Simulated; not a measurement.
Input

```yaml
crystal:
  lattice:
    - [0.0, 1.8689098157, 1.8689098157]
    - [1.8689098157, 0.0, 1.8689098157]
    - [1.8689098157, 1.8689098157, 0.0]
  atoms:
    - { symbol: Cr, position: [0.0, 0.0, 0.0] }
hamiltonian:
  xc: revpbe
  pseudopotentials:
    kind: paw
    paw:
      Cr: "pseudopotentials/Cr.paw"
basis:
  ecutwfc: 420
  fft_grid_basis: typed
kpoints:
  mp_grid: { grid: [17, 17, 17], shift: [0, 0, 0] }
magnetization:
  spin_polarized: false
scf:
  occupations: { method: fermi_dirac, width: 0.1 }
  lower_state_search: "off"
output:
  stress: true
```

and its output:

```
Engine: dft, x86_64-unknown-linux-gnu
Pseudopotentials: kind: paw
Pseudopotential: Cr, paw, valence charge 14, recommended cutoff 420 eV (normal) 
Functional definition: revPBE
  parameter kappa = 1.245
  parameter beta = 0.06672455060314922
  exchange = pbe_x(kappa = kappa, mu = beta*pi^2/3)
  correlation = pbe_c(beta = beta)
Crystal: 1 atoms, lattice volume = 13.056 Å³
Basis set: ecut = 420 eV, 259 PW (Γ)
Bands: 11, of which v1, the nominal top of the filled ones, is band 7 counted from 1 (6 counted from 0)
Symmetry: 48 space group operations
Space group: Fm-3m (ITA 225), of the structure as read, at distance tolerance 2.4e-5 Å
k-points: 165 of 4913
Non-local potential: Cr, projectors of the file, l = 0: 3, l = 1: 2, l = 2: 3, l = 3: 1
PAW form: soft (Blöchl's): semilocal exchange-correlation on the pseudo side does not see the compensation charge
PAW frozen core: Cr, regenerated for the run's functional, and the local potential with it (the file was generated under x = pbe(κ = 0.804, μ = 0.2195149727645171), c = pbe(β = 0.06672455060314922))
PAW one-centre angular grid: Cr, 590 points (default); XC on 64 Gauss nodes
Initial density: superposition of atomic densities (neutral atoms: chi_scale 0, normalization atom), corrected by the library's trained network
Initial wavefunctions: pseudopotential atomic-orbital guess
Functional: x = revpbe(κ = 1.245, μ = 0.2195149727645171), c = pbe(β = 0.06672455060314922)
SCF iter   1: F=—  HF=-3380.532837 eV  |F-HF|=—  |Δ(HF+E_count)|=         —  Δρ=6.32e-3  dr2=3.46e-3  ethr=1.77e-3  ⟨swp⟩=3.9  Hψ=8688  notcnv=0
SCF iter   2: F=—  HF=-3380.532866 eV  |F-HF|=—  |Δ(HF+E_count)|=   2.88e-5  Δρ=4.07e-3  dr2=1.35e-3  ethr=2.47e-5  ⟨swp⟩=2.9  Hψ=4519  notcnv=0
SCF iter   3: F=—  HF=-3380.532505 eV  |F-HF|=—  |Δ(HF+E_count)|=   3.61e-4  Δρ=1.39e-3  dr2=7.29e-5  ethr=9.65e-6  ⟨swp⟩=2.7  Hψ=2822  notcnv=0
SCF iter   4: F=—  HF=-3380.532579 eV  |F-HF|=—  |Δ(HF+E_count)|=   7.41e-5  Δρ=1.38e-4  dr2=6.44e-7  ethr=5.20e-7  ⟨swp⟩=1.0  Hψ=1823  notcnv=0
iter 5 did not close the SCF: its close was put off for the readings that it lacked (scf_convergence_deferred on its scf_iter line)
SCF iter   5: F=-3380.532580 eV  HF=-3380.532580 eV  |F-HF|=2.34e-9  |Δ(HF+E_count)|=   7.00e-7  Δρ=1.15e-5  dr2=3.83e-9  ethr=4.60e-9  ⟨swp⟩=2.4  Hψ=2431  notcnv=0
SCF iter   6: F=-3380.532580 eV  HF=-3380.532580 eV  |F-HF|=5.14e-11  |Δ(HF+E_count)|=   3.26e-9  Δρ=9.14e-7  dr2=6.43e-11  ethr=2.74e-11  ⟨swp⟩=1.2  Hψ=5295  notcnv=0
SCF 1 converged in 6 iterations: F = -3380.532580 eV  dr2 = 6.43e-11
SCF converged after 6 iterations
Free energy (F): -3380.532580 eV
Harris-Foulkes:  -3380.532580 eV  (|F-HF|=5.14e-11)
Internal energy: -3380.467497 eV  (E = F + TS)
E sigma→0 (E₀):  -3380.500038 eV
Entropy (-TS):   -0.065083 eV (-65.083 meV/atom)
Fermi energy:    16.701852 eV
--- Per-component energies (eV) ---
  E_band       = -177.192488
  E_kinetic    = 340.629081
  E_local      = -1282.013148  (includes V_loc(G=0)·N_el)
  E_nonlocal   = 77.639478
  E_hartree    = 550.969942
  E_xc         = -139.122011
  E_vxc        = -177.197242  (∫ρ·V_xc dr)
  E_paw        = -1197.579566  (= ΣΔE_a)
  E_vpaw       = -238.190462  (= ΣTr[D̂ρ^β])
  E_aug_tail   = 0.000282  (compensation charges beyond the density's cutoff)
  E_ewald      = -1730.955130
  E_core_change = -0.036424  (= ΣΔE_core)
  E_smearing   = -0.065083  (= −TS)
  E_closure    = 0.000000  (closes the sum)
  Σ components = -3380.532580   (vs F -3380.532580, Δ=0.00e0)
--- Stress (GPa, compression-positive) ---
      -14.847489      -0.000000       0.000000
       -0.000000     -14.847489       0.000000
        0.000000       0.000000     -14.847489
  P = ⅓ Tr σ = -14.8475 GPa (-148.475 kbar)
```

Time and hardware: the revPBE equation of state behind this needed 0.6 s of wall time on 2 threads (processor not recorded). The program was a development build.
